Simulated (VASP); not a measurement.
CsRe:

```
Cs Re
1.0
     0.00000    3.42230    3.42230
     3.42230    0.00000    3.42230
     3.42230    3.42230    0.00000
Cs Re
1 1
Direct
  0.25000 0.25000 0.25000
  0.50000 0.50000 0.50000
```

The cell was built by a generator and needn't be a form met in nature.

Base run:

* Program: VASP 6.6.1
* Functional: r2SCAN
* Potentials or basis: VASP PAW PBE potentials, release 64 (Cs_sv, Re)
* Cutoff: 520 eV
* k mesh: 7 × 7 × 7
* Occupations: fermi-dirac, width 0.05 eV
* Spin: no spin polarisation

Its results: pressure -1.3 GPa.

Problem. After a change of settings the same cell gave: pressure -2.4 GPa. Which change was it?
A. functional from r2SCAN to TPSS
B. functional from r2SCAN to PBE
C. functional from r2SCAN to AM05
D. functional from r2SCAN to RPBE

Solution. C.

Caveats: the PAW data sets were made with another functional, which shifts forces and pressure a little.

Time and hardware: 12 timed runs behind this (inputs of 2 atoms) took 68 s to 6.7 min of wall time each (median 96 s), on one MPI rank of Intel Xeon Platinum 8259CL (Skylake/Cascade Lake). The hosts were shared, so the times are rough.
